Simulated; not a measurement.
Computed with an electronic-structure code, DFT PBE, scalar-relativistic, plane waves, PAW. Settings: cutoff 420 eV, Γ-centred meshes spaced at most about 0.3 Å⁻¹, and about 0.25 Å⁻¹ or finer for metals (2π included), Gaussian smearing. No spin polarisation.

These are static total energies at zero pressure.

Problem. Order these relaxed structures of Zr6GeRu by energy, lowest first, with the energy over the lowest of them.
A. Space group P4/mmm (No. 123), tetragonal, a = 4.105 Å, c = 9.640 Å. Around Zr on a site of symmetry 4/mmm lie 4 Ru at 2.90 Å and 8 Zr at 3.22 Å; Zr on a second site of symmetry 4/mmm is surrounded by 4 Ge at 2.90 Å and 8 Zr at 3.11 Å; Ge has 4 Zr at 2.90 Å and 8 Zr at 3.11 Å; around Ru lie 4 Zr at 2.90 Å and 8 Zr at 3.22 Å; 1 more site not described.
B. Space group P4/mmm (No. 123), tetragonal, a = 3.417 Å, c = 14.049 Å. Around Zr on its first site lie 4 Ge at 2.84 Å, 5 Zr at 2.98–3.09 Å and 4 Zr at 3.42 Å; Zr on its second site is surrounded by 4 Ru at 2.88 Å, 5 Zr at 3.14–3.16 Å and 4 Zr at 3.42 Å; Ge is surrounded by 8 Zr at 2.84 Å, 4 Ge at 3.42 Å and 2 Zr at 3.43 Å; Ru is surrounded by 8 Zr at 2.88 Å, 4 Ru at 3.42 Å and 2 Zr at 3.60 Å; 1 more site not described.

Solution. B (0 meV/atom), A (90 meV/atom). Counting Ru or Zr atoms around Ge (for each partner element, those within 1.25 times its shortest distance or 1.15 times the sum of covalent radii, where it is the nearest in units of that sum or under 1.3; a plus sign parts groups by distance over the sum of covalent radii): B has Ge 8+2; A has Ge 12. Both come from invented guesses.

Cells relaxed within their symmetry can be saddle points. Some types were kept out of the candidates beforehand, so the set may lack a known form.
